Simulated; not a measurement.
Below is a relaxed structure of LiBH₄. The cell was found from a structure generator's guess, not taken from experiment.

These are results of DFT PBE, scalar-relativistic, plane waves, PAW, not measurements. Cutoff 420 eV, Γ-centred mesh, Gaussian smearing, no spin polarisation.

```
CELL_PARAMETERS angstrom
0.00000 4.03023 6.31410
2.09825 0.00000 6.31410
2.09825 4.03023 0.00000
ATOMIC_POSITIONS crystal
Li 0.21987 0.21987 0.78013
Li 0.46987 0.46987 0.03013
B 0.80363 0.80363 0.19637
B 0.05363 0.05363 0.44637
H 0.73715 0.75889 0.47901
H 0.75889 0.73715 0.02496
H 0.96969 0.24815 0.66106
H 0.24815 0.96969 0.12110
H 0.58894 0.12890 0.28031
H 0.12890 0.58894 0.00185
H 0.77099 0.22504 0.51285
H 0.22504 0.77099 0.49111
```

Energies over the elements count from the elements' standard structures at the same level (H₂ as a molecule), with no fitted energy shifts.

Question: What space group does it have?

Answer: Fdd2 (No. 43). Conventional cell: a = 4.197 Å, b = 8.060 Å, c = 12.628 Å. Around Li lie 2 H at 1.86 Å, 2 H at 2.05 Å, 2 H at 2.21 Å and 2 B at 2.35 Å; B is surrounded by 4 H at 1.23 Å and 2 Li at 2.35 Å; H on its first site has 1 B at 1.23 Å and 1 Li at 1.86 Å; around H on its second site lie 1 B at 1.23 Å, 3 H at 1.98–2.01 Å, 1 Li at 2.05 Å and 1 Li at 2.21 Å.

Question: How far does it lie from the elements in energy?

Answer: −0.299 eV/atom.

Question: Is it a metal?

Answer: No, the gap on the 6×6×6 mesh is 6.55 eV.

Question: From what recipe could a structure generator have reached it?

Answer: One such recipe: 4-connected net, bridging atoms on its edges, bridges bent (Fdd2, No. 43). Other recipes can lead to the same cell.

The last run used a 6×6×6 mesh for its 12-atom cell and Gaussian smearing of 0.02 eV. Kohn–Sham gaps at this level usually fall short of measured ones. With hydrogen, zero-point motion can shift formation energies by some tens of meV/atom. A later test with randomly moved atoms ended 4 meV/atom lower on a coarse mesh, in P1 at a loose tolerance, which is no clear verdict on its stability. Another cell of LiBH4 relaxed alike, in Pnma, lies 39 meV/atom lower, so this cell isn't the stable form at this level.

Wall time of the runs, where recorded: PBE single point (12 atoms), 8.3 s; PBE cell relaxation (3 runs, 12 to 24 atoms), 80 s to 2.3 min each. They ran on one thread of Arm Neoverse V1. Launch command: `dft run input.yaml --threads 1 --pin off --max-ram 2560MiB --backend cpu --events-out ev --progress --plain --runs-dir out`. This isn't a like-for-like benchmark. The hosts were shared with other jobs. The program was a development build.
